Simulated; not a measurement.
# NbTe2: how well frozen cores do

The same cell of NbTe2 is computed with LAPW, all electrons, frozen-core PAW and all-electron PAW on datasets made for the crystal, to set the results side by side. The cell is first relaxed from a guess with PAW; it needn't be the stable phase of this composition.

Computed with an electronic-structure code (DFT PBE, scalar-relativistic, unless a step's input says otherwise).

## (1) The structure to begin with

Symmetry: Fm-3m, No. 225, cubic system. The conventional cell has a = 6.485 Å, b = 6.485 Å, c = 6.485 Å, α = 90.00°, β = 90.00°, γ = 90.00°. Nb (site symmetry m-3m) is surrounded by 8 Te at 2.81 Å. Around Te (site symmetry -43m) lie 4 Nb at 2.81 Å.

Coordinates:

```xyz
3
Lattice="0.0000 3.2424 3.2424 3.2424 0.0000 3.2424 3.2424 3.2424 0.0000" Properties=species:S:1:pos:R:3 pbc="T T T"
Nb    0.0000    0.0000    0.0000
Te    1.6212    1.6212    1.6212
Te    4.8636    4.8636    4.8636
```

Atoms are numbered in the order of the input: Nb1, Te2, Te3.

## (2) Relaxing the guess with PAW

input.yaml reads:

```yaml
crystal:
  lattice:
    - [0.0, 3.2424318032, 3.2424318032]
    - [3.2424318032, 0.0, 3.2424318032]
    - [3.2424318032, 3.2424318032, 0.0]
  atoms:
    - { symbol: Nb, position: [0.0, 0.0, 0.0] }
    - { symbol: Te, position: [0.25, 0.25, 0.25] }
    - { symbol: Te, position: [0.75, 0.75, 0.75] }
kpoints:
  mp_grid: { grid: [9, 9, 9] }
scf:
  occupations: { method: fermi_dirac, width: 0.03 }
hamiltonian:
  xc: pbe
  pseudopotentials: { kind: paw }
output:
  forces: true
  stress: true
  write_density: true
  write_potential: true
  elf: true
  volumetric_format: npy
relax:
  f_tol: 0.005
  max_steps: 80
  cell: {}
```

Command:

```sh
dft run input.yaml --threads 1 --pin off --max-ram 3072MiB --backend cpu --events-out ev --progress --plain --runs-dir out
```

The log of the run:

```text
Engine: dft
Pseudopotentials: kind: paw
Pseudopotential: Nb, paw, valence charge 13, recommended cutoff 420 eV (normal)
Pseudopotential: Te, paw, valence charge 16, recommended cutoff 420 eV (normal)
Functional definition: PBE
  parameter kappa = 0.804
  parameter beta = 0.06672455060314922
  exchange = pbe_x(kappa = kappa, mu = beta*pi^2/3)
  correlation = pbe_c(beta = beta)
Crystal: 3 atoms, lattice volume = 68.178 Å³
Basis set: ecut = 420 eV, 1363 PW (Γ), exchange–correlation on 64×64×64 points (8 copies of the dense FFT grid, shifted against one another)
Bands: 27, of which v1, the nominal top of the filled ones, is band 23 counted from 1 (22 counted from 0)
Symmetry: 48 space group operations
Space group: Fm-3m (ITA 225), of the structure as read, at distance tolerance 4.1e-5 Å
k-points: 35 of 729
Non-local potential: Nb, projectors of the file, l = 0: 3, l = 1: 2, l = 2: 2, l = 3: 1
Non-local potential: Te, projectors of the file, l = 0: 2, l = 1: 2, l = 2: 2, l = 3: 2
PAW form: soft (Blöchl's): semilocal exchange-correlation on the pseudo side does not see the compensation charge
PAW one-centre angular grid: Nb, 590 points (default); XC on 64 Gauss nodes
PAW one-centre angular grid: Te, 590 points (default); XC on 64 Gauss nodes
Initial density: superposition of atomic densities (neutral atoms: chi_scale 0, normalization atom), corrected by the library's trained network
Initial wavefunctions: pseudopotential atomic-orbital guess
Functional: x = pbe(κ = 0.804, μ = 0.2195149727645171), c = pbe(β = 0.06672455060314922)
SCF iter   1: F=—  HF=-18511.484583 eV  |F-HF|=—  |Δ(HF+E_count)|=         —  Δρ=9.34e-3  dr2=1.01e-1  ethr=1.77e-3  ⟨swp⟩=6.0  Hψ=4246  notcnv=0
preconditioner: auto → LDOS  [metal: Δε(μ)=0.011 eV  Ē_g=7.500 eV  σ=0.030 eV  W_gap=0.09  n_scr=14 (ndim 8)  ℏωp=18.5 eV  f_vac=0.029  D(μ)=5.10/eV (n_scr^D=58)  β→1.0]
SCF iter   2: F=—  HF=-18511.469736 eV  |F-HF|=—  |Δ(HF+E_count)|=   1.48e-2  Δρ=3.89e-3  dr2=9.81e-3  ethr=2.24e-4  ⟨swp⟩=2.0  Hψ=1360  notcnv=0
SCF iter   3: F=—  HF=-18511.470770 eV  |F-HF|=—  |Δ(HF+E_count)|=   1.03e-3  Δρ=1.34e-3  dr2=1.55e-3  ethr=2.18e-5  ⟨swp⟩=3.0  Hψ=1816  notcnv=0
SCF iter   4: F=—  HF=-18511.470459 eV  |F-HF|=—  |Δ(HF+E_count)|=   3.12e-4  Δρ=4.69e-4  dr2=1.97e-4  ethr=3.45e-6  ⟨swp⟩=2.0  Hψ=1698  notcnv=0
SCF iter   5: F=—  HF=-18511.470483 eV  |F-HF|=—  |Δ(HF+E_count)|=   2.44e-5  Δρ=1.12e-4  dr2=1.05e-5  ethr=4.39e-7  ⟨swp⟩=3.0  Hψ=1800  notcnv=0
SCF iter   6: F=—  HF=-18511.470483 eV  |F-HF|=—  |Δ(HF+E_count)|=   2.62e-8  Δρ=2.18e-5  dr2=3.24e-7  ethr=2.33e-8  ⟨swp⟩=2.0  Hψ=1631  notcnv=0
SCF iter   7: F=-18511.470483 eV  HF=-18511.470483 eV  |F-HF|=2.55e-9  |Δ(HF+E_count)|=   1.34e-7  Δρ=5.60e-6  dr2=2.10e-8  ethr=2.22e-10  ⟨swp⟩=8.2  Hψ=5980  notcnv=0
SCF 1 converged in 7 iterations: F = -18511.470483 eV  dr2 = 2.10e-8
relax step   1: F+E_penalty+E_count = -18511.47048326 eV  Δ(F+E_penalty+E_count) = +0.000e0 eV  max|allowed force component| = 5.397e-18 eV/Å  Δτ_max = 0.0000 Å  P = +18.140 GPa  Ω = 68.178 Å³  (7 SCF iters, dr2 threshold 1.00e-7 eV, accepted)
Crystal: 3 atoms, lattice volume = 78.643 Å³
Basis set: ecut = 420 eV, 1471 PW (Γ), exchange–correlation on 64×64×64 points (8 copies of the dense FFT grid, shifted against one another)
Initial density: handed on by an earlier stage of this run
Initial wavefunctions: those handed on with the density
iter 1 solved again at ethr=2.10e-3 eV; its pass at ethr=3.10e-3 eV (dr2=9.46e-1 eV) is discarded
SCF iter   1: F=—  HF=-18512.214495 eV  |F-HF|=—  |Δ(HF+E_count)|=         —  Δρ=2.10e-2  dr2=9.48e-1  ethr=2.10e-3  ⟨swp⟩=1.0  Hψ=5692  notcnv=0
preconditioner: auto → LDOS  [metal: Δε(μ)=0.006 eV  Ē_g=6.959 eV  σ=0.030 eV  W_gap=0.05  n_scr=14 (ndim 8)  ℏωp=17.3 eV  f_vac=0.053  D(μ)=7.29/eV (n_scr^D=88)  β→1.0]
SCF iter   2: F=—  HF=-18512.071623 eV  |F-HF|=—  |Δ(HF+E_count)|=   1.43e-1  Δρ=8.69e-3  dr2=4.90e-2  ethr=2.10e-3  ⟨swp⟩=2.1  Hψ=1276  notcnv=0
SCF iter   3: F=—  HF=-18512.075530 eV  |F-HF|=—  |Δ(HF+E_count)|=   3.91e-3  Δρ=5.57e-3  dr2=5.22e-2  ethr=1.09e-4  ⟨swp⟩=2.1  Hψ=1938  notcnv=0
SCF iter   4: F=—  HF=-18512.071553 eV  |F-HF|=—  |Δ(HF+E_count)|=   3.98e-3  Δρ=1.53e-3  dr2=1.76e-3  ethr=1.09e-4  ⟨swp⟩=2.1  Hψ=1195  notcnv=0
SCF iter   5: F=—  HF=-18512.071942 eV  |F-HF|=—  |Δ(HF+E_count)|=   3.89e-4  Δρ=5.48e-4  dr2=1.23e-4  ethr=3.92e-6  ⟨swp⟩=2.0  Hψ=1740  notcnv=0
SCF iter   6: F=—  HF=-18512.072203 eV  |F-HF|=—  |Δ(HF+E_count)|=   2.62e-4  Δρ=1.31e-4  dr2=2.20e-5  ethr=2.74e-7  ⟨swp⟩=2.0  Hψ=1252  notcnv=0
SCF iter   7: F=-18512.072203 eV  HF=-18512.072202 eV  |F-HF|=3.00e-7  |Δ(HF+E_count)|=   1.16e-6  Δρ=2.15e-5  dr2=2.09e-7  ethr=6.67e-10  ⟨swp⟩=8.0  Hψ=6681  notcnv=0
SCF 2 converged in 7 iterations: F = -18512.072203 eV  dr2 = 2.09e-7
relax step   2: F+E_penalty+E_count = -18512.07220258 eV  Δ(F+E_penalty+E_count) = -6.017e-1 eV  max|allowed force component| = 1.022e-17 eV/Å  Δτ_max = 0.0000 Å  P = +2.289 GPa  Ω = 78.643 Å³  energy of the carried Pulay correction = -2.279e-3 eV  (7 SCF iters, dr2 threshold 3.00e-7 eV, accepted)
Crystal: 3 atoms, lattice volume = 80.424 Å³
Basis set: ecut = 420 eV, 1591 PW (Γ), exchange–correlation on 64×64×64 points (8 copies of the dense FFT grid, shifted against one another)
iter 1 solved again at ethr=3.63e-5 eV; its pass at ethr=3.10e-3 eV (dr2=1.63e-2 eV) is discarded
SCF iter   1: F=—  HF=-18512.089190 eV  |F-HF|=—  |Δ(HF+E_count)|=         —  Δρ=2.72e-3  dr2=1.64e-2  ethr=3.63e-5  ⟨swp⟩=1.4  Hψ=4748  notcnv=0
preconditioner: auto → LDOS  [metal: Δε(μ)=0.001 eV  Ē_g=6.638 eV  σ=0.030 eV  W_gap=0.00  n_scr=14 (ndim 8)  ℏωp=17.1 eV  f_vac=0.048  D(μ)=8.18/eV (n_scr^D=112)  β→1.0]
SCF iter   2: F=—  HF=-18512.087062 eV  |F-HF|=—  |Δ(HF+E_count)|=   2.13e-3  Δρ=9.46e-4  dr2=8.47e-4  ethr=3.63e-5  ⟨swp⟩=2.0  Hψ=1121  notcnv=0
SCF iter   3: F=—  HF=-18512.087132 eV  |F-HF|=—  |Δ(HF+E_count)|=   7.04e-5  Δρ=6.48e-4  dr2=7.92e-4  ethr=1.88e-6  ⟨swp⟩=2.9  Hψ=1759  notcnv=0
SCF iter   4: F=—  HF=-18512.087065 eV  |F-HF|=—  |Δ(HF+E_count)|=   6.68e-5  Δρ=1.73e-4  dr2=2.09e-5  ethr=1.76e-6  ⟨swp⟩=2.2  Hψ=1233  notcnv=0
SCF iter   5: F=—  HF=-18512.087055 eV  |F-HF|=—  |Δ(HF+E_count)|=   1.07e-5  Δρ=5.98e-5  dr2=1.28e-6  ethr=4.66e-8  ⟨swp⟩=2.0  Hψ=1705  notcnv=0
SCF iter   6: F=-18512.087057 eV  HF=-18512.087057 eV  |F-HF|=3.54e-8  |Δ(HF+E_count)|=   2.90e-6  Δρ=1.01e-5  dr2=8.71e-8  ethr=6.67e-10  ⟨swp⟩=9.0  Hψ=6451  notcnv=0
SCF 3 converged in 6 iterations: F = -18512.087057 eV  dr2 = 8.71e-8
relax step   3: F+E_penalty+E_count = -18512.08705745 eV  Δ(F+E_penalty+E_count) = -1.485e-2 eV  max|allowed force component| = 8.674e-18 eV/Å  Δτ_max = 0.0000 Å  P = +0.481 GPa  Ω = 80.424 Å³  energy of the carried Pulay correction = -2.635e-3 eV  (6 SCF iters, dr2 threshold 3.00e-7 eV, accepted)
Crystal: 3 atoms, lattice volume = 80.911 Å³
iter 1 solved again at ethr=2.56e-6 eV; its pass at ethr=3.10e-3 eV (dr2=1.15e-3 eV) is discarded
SCF iter   1: F=—  HF=-18512.087868 eV  |F-HF|=—  |Δ(HF+E_count)|=         —  Δρ=7.12e-4  dr2=1.13e-3  ethr=2.56e-6  ⟨swp⟩=2.2  Hψ=4573  notcnv=0
preconditioner: auto → LDOS  [metal: Δε(μ)=0.005 eV  Ē_g=6.584 eV  σ=0.030 eV  W_gap=0.04  n_scr=14 (ndim 8)  ℏωp=17.0 eV  f_vac=0.048  D(μ)=8.25/eV (n_scr^D=112)  β→1.0]
SCF iter   2: F=—  HF=-18512.087722 eV  |F-HF|=—  |Δ(HF+E_count)|=   1.47e-4  Δρ=2.45e-4  dr2=5.53e-5  ethr=2.50e-6  ⟨swp⟩=1.8  Hψ=982  notcnv=0
SCF iter   3: F=—  HF=-18512.087721 eV  |F-HF|=—  |Δ(HF+E_count)|=   7.97e-7  Δρ=1.68e-4  dr2=5.36e-5  ethr=1.23e-7  ⟨swp⟩=2.9  Hψ=1741  notcnv=0
SCF iter   4: F=—  HF=-18512.087717 eV  |F-HF|=—  |Δ(HF+E_count)|=   4.36e-6  Δρ=4.43e-5  dr2=1.35e-6  ethr=1.19e-7  ⟨swp⟩=2.1  Hψ=1070  notcnv=0
SCF iter   5: F=-18512.087717 eV  HF=-18512.087717 eV  |F-HF|=1.78e-7  |Δ(HF+E_count)|=   7.32e-8  Δρ=1.57e-5  dr2=8.75e-8  ethr=6.67e-10  ⟨swp⟩=9.2  Hψ=6477  notcnv=0
SCF 4 converged in 5 iterations: F = -18512.087717 eV  dr2 = 8.75e-8
relax step   4: F+E_penalty+E_count = -18512.08771684 eV  Δ(F+E_penalty+E_count) = -6.594e-4 eV  max|allowed force component| = 7.324e-18 eV/Å  Δτ_max = 0.0000 Å  P = +0.019 GPa  Ω = 80.911 Å³  energy of the carried Pulay correction = -2.731e-3 eV  (5 SCF iters, dr2 threshold 3.00e-7 eV, accepted)
Basis set: ecut = 420 eV, 1591 PW (Γ), exchange–correlation on 72×72×72 points (8 copies of the dense FFT grid, shifted against one another)
Initial wavefunctions: pseudopotential atomic-orbital guess (no wavefunctions were taken with the density)
iter 1 solved again at ethr=6.96e-8 eV; its pass at ethr=3.10e-3 eV (dr2=3.13e-5 eV) is discarded
SCF iter   1: F=—  HF=-18512.088115 eV  |F-HF|=—  |Δ(HF+E_count)|=         —  Δρ=4.72e-4  dr2=5.97e-6  ethr=6.96e-8  ⟨swp⟩=3.9  Hψ=7103  notcnv=0
preconditioner: auto → LDOS  [metal: Δε(μ)=0.005 eV  Ē_g=6.578 eV  σ=0.030 eV  W_gap=0.04  n_scr=14 (ndim 8)  ℏωp=17.0 eV  f_vac=0.048  D(μ)=8.24/eV (n_scr^D=112)  β→1.0]
SCF iter   2: F=—  HF=-18512.089988 eV  |F-HF|=—  |Δ(HF+E_count)|=   1.87e-3  Δρ=3.52e-5  dr2=9.64e-7  ethr=1.33e-8  ⟨swp⟩=2.3  Hψ=1722  notcnv=0
SCF iter   3: F=—  HF=-18512.089989 eV  |F-HF|=—  |Δ(HF+E_count)|=   1.20e-6  Δρ=1.26e-5  dr2=1.46e-7  ethr=2.14e-9  ⟨swp⟩=2.0  Hψ=1689  notcnv=0
SCF iter   4: F=—  HF=-18512.089989 eV  |F-HF|=—  |Δ(HF+E_count)|=   3.57e-7  Δρ=3.92e-6  dr2=2.62e-8  ethr=3.25e-10  ⟨swp⟩=2.0  Hψ=1684  notcnv=0
SCF iter   5: F=—  HF=-18512.089989 eV  |F-HF|=—  |Δ(HF+E_count)|=   1.49e-8  Δρ=2.37e-6  dr2=8.68e-9  ethr=5.81e-11  ⟨swp⟩=2.0  Hψ=1229  notcnv=0
SCF iter   6: F=—  HF=-18512.089989 eV  |F-HF|=—  |Δ(HF+E_count)|=   3.25e-9  Δρ=6.00e-7  dr2=7.25e-10  ethr=1.93e-11  ⟨swp⟩=2.0  Hψ=1143  notcnv=0
SCF iter   7: F=-18512.089989 eV  HF=-18512.089989 eV  |F-HF|=0.00e0  |Δ(HF+E_count)|=  3.27e-11  Δρ=1.08e-7  dr2=1.84e-11  ethr=1.00e-12  ⟨swp⟩=5.7  Hψ=4653  notcnv=0
SCF 5 converged in 7 iterations: F = -18512.089989 eV  dr2 = 1.84e-11
relax step   5: F+E_penalty+E_count = -18512.08998934 eV  Δ(F+E_penalty+E_count) = -2.273e-3 eV  max|allowed force component| = 8.095e-18 eV/Å  Δτ_max = 0.0000 Å  P = +0.020 GPa  Ω = 80.911 Å³  stress off target by 1.97e-2 GPa  SCF on the basis re-selected at this cell (its energy is not comparable with the rows above)  (7 SCF iters)
basis re-selected at this cell: Δ(F+E_penalty+E_count) = -2.273e-3 eV, ΔP = +0.000 GPa vs the last step (what re-selecting the basis moved, of the pressure what is left beyond the Pulay correction that the steps carried, after the strain that the cell walked since its last selection, with what the two solves' SCF thresholds leave and, on support functions, any second-order correction that the steps lacked; it is no measure of the basis error at this ecutwfc). The dense FFT grid was sized anew with the basis: this SCF ran on 36×36×36 points, the steps before it on 32×32×32, so part of this shift can come from that change (see relax.cell in the input reference). This SCF's stress stands 1.97e-2 GPa from its target on what of the cell is left free (relax.cell.stress_tol is 5.00e-2 GPa) and its largest allowed force component is 8.10e-18 eV/Å (relax.f_tol is 5.00e-3 eV/Å): within both
SCF converged after 7 iterations
Free energy (F): -18512.089989 eV
Harris-Foulkes:  -18512.089989 eV  (|F-HF|=0.00e0)
Internal energy: -18512.066411 eV  (E = F + TS)
E sigma→0 (E₀):  -18512.078200 eV
Entropy (-TS):   -0.023578 eV (-7.859 meV/atom)
Fermi energy:    11.877703 eV
--- Per-component energies (eV) ---
  E_band       = -586.434990
  E_kinetic    = 754.130276
  E_local      = -3219.111393  (includes V_loc(G=0)·N_el)
  E_nonlocal   = -499.061313
  E_hartree    = 1833.010055
  E_xc         = -423.184242
  E_vxc        = -420.120244  (∫ρ·V_xc dr)
  E_paw        = -12398.873907  (= ΣΔE_a)
  E_vpaw       = -868.291979  (= ΣTr[D̂ρ^β])
  E_aug_tail   = -0.000345  (compensation charges beyond the density's cutoff)
  E_ewald      = -4558.975542
  E_smearing   = -0.023578  (= −TS)
  E_closure    = -0.000000  (closes the sum)
  Σ components = -18512.089989   (vs F -18512.089989, Δ=0.00e0)
--- Forces (eV/Å), atoms counted from 1 ---
  atom   1  Nb    -0.00000000    -0.00000000     0.00000000
  atom   2  Te    -0.00000000     0.00000000     0.00000000
  atom   3  Te     0.00000000    -0.00000000    -0.00000000
  max |Σ_I F_I| component: 2.60e-18 eV/Å
--- Stress (GPa, compression-positive) ---
        0.019680       0.000000      -0.000000
        0.000000       0.019680      -0.000000
       -0.000000       0.000000       0.019680
  P = ⅓ Tr σ = 0.0197 GPa (0.197 kbar)
--- Band table (eV; the first three rows and the last of 35) ---
  k-point 0: bands = ["-43.4437", "-25.1624", "-25.1624", "-25.1558", "-25.1558", "-25.1558", "-25.1387", "-25.1387", "-25.1387", "-25.1202", "-25.1202", "-19.5089", "-19.5089", "-19.5089", "-1.3045", "2.5075", "7.2077", "7.2077", "7.2077", "11.4457", "11.4457", "11.7837", "11.7837", "11.7837", "15.2382", "15.2382", "15.2382"]
  k-point 1: bands = ["-43.4437", "-25.1612", "-25.1612", "-25.1552", "-25.1552", "-25.1548", "-25.1392", "-25.1391", "-25.1391", "-25.1215", "-25.1215", "-19.5109", "-19.5092", "-19.5092", "-1.2086", "2.3015", "7.2791", "7.2791", "7.5012", "10.8884", "10.8884", "11.2891", "12.2058", "12.2058", "14.1634", "14.7958", "14.7958"]
  k-point 2: bands = ["-43.4436", "-25.1576", "-25.1576", "-25.1536", "-25.1536", "-25.1523", "-25.1406", "-25.1404", "-25.1404", "-25.1251", "-25.1251", "-19.5160", "-19.5101", "-19.5101", "-0.9323", "1.8143", "7.4789", "7.4789", "8.1785", "10.2539", "10.2539", "10.3001", "12.3109", "12.3109", "13.4294", "14.7384", "14.7384"]
  k-point 34: bands = ["-43.4435", "-25.1543", "-25.1511", "-25.1510", "-25.1488", "-25.1463", "-25.1463", "-25.1426", "-25.1410", "-25.1318", "-25.1284", "-19.5219", "-19.5197", "-19.5151", "0.4082", "0.6345", "6.2676", "6.6478", "8.6707", "9.1641", "10.4005", "11.8755", "12.2414", "12.6678", "13.6846", "13.8749", "15.6799"]
--- Relaxed structure (4 steps of the walk, 4 accepted, 1 SCFs on fresh bases) ---
  F+E_penalty+E_count = -18512.08998934 eV   max|allowed force component| = 8.095e-18 eV/Å   (the final SCF, on the basis selected at the relaxed cell)
  cell:  # Å, volume = 80.9107 Å³
    - [1.2873775901862763e-33, 3.4328801883169584, 3.4328801883169584]
    - [3.4328801883169584, -1.3351467029946726e-33, 3.4328801883169584]
    - [3.4328801883169584, 3.4328801883169584, -1.3232044247925737e-33]
  atoms:
    - { symbol: Nb, position: [-4.745037477045178e-33, 2.5246262542375718e-33, 1.9274428263681394e-33] }
    - { symbol: Te, position: [0.25, 0.25, 0.25] }
    - { symbol: Te, position: [0.7499999999999999, 0.7499999999999999, 0.7499999999999999] }
```

Run time: 14 s. Hardware: 1 thread of Intel Xeon Platinum 8488C (Sapphire Rapids), shared host.

The steps of the relaxation:

| step | energy from step 1 (eV/cell) | largest force component (eV/Å) | pressure (GPa) | volume (Å³) |
| --- | --- | --- | --- | --- |
| 1 | 0.0000 | 0.0000 | 18.14 | 68.18 |
| 2 | -0.6017 | 0.0000 | 2.29 | 78.64 |
| 3 | -0.6166 | 0.0000 | 0.48 | 80.42 |
| 4 | -0.6172 | 0.0000 | 0.02 | 80.91 |
| 5 | -0.6195 | 0.0000 | 0.02 | 80.91 |

Step 1 is the start. Step 5 repeats the geometry before it on a plane-wave basis chosen anew for that cell, so its energy need not be comparable with the rows above.

Lengths and angles in the start's conventional setting:

|  | before | after | change |
| --- | --- | --- | --- |
| a (Å) | 6.485 | 6.866 | +5.9 % |
| b (Å) | 6.485 | 6.866 | +5.9 % |
| c (Å) | 6.485 | 6.866 | +5.9 % |
| volume (Å³/atom) | 22.73 | 26.97 | +18.7 % |
| shortest distance (Å) | 2.808 | 2.973 | +5.9 % |
| space group (0.01 Å) | Fm-3m | Fm-3m | same |

The run keeps the 48 symmetry operations of the start, so it could not have lowered the symmetry.

(Part 1 of 2 ends here.)
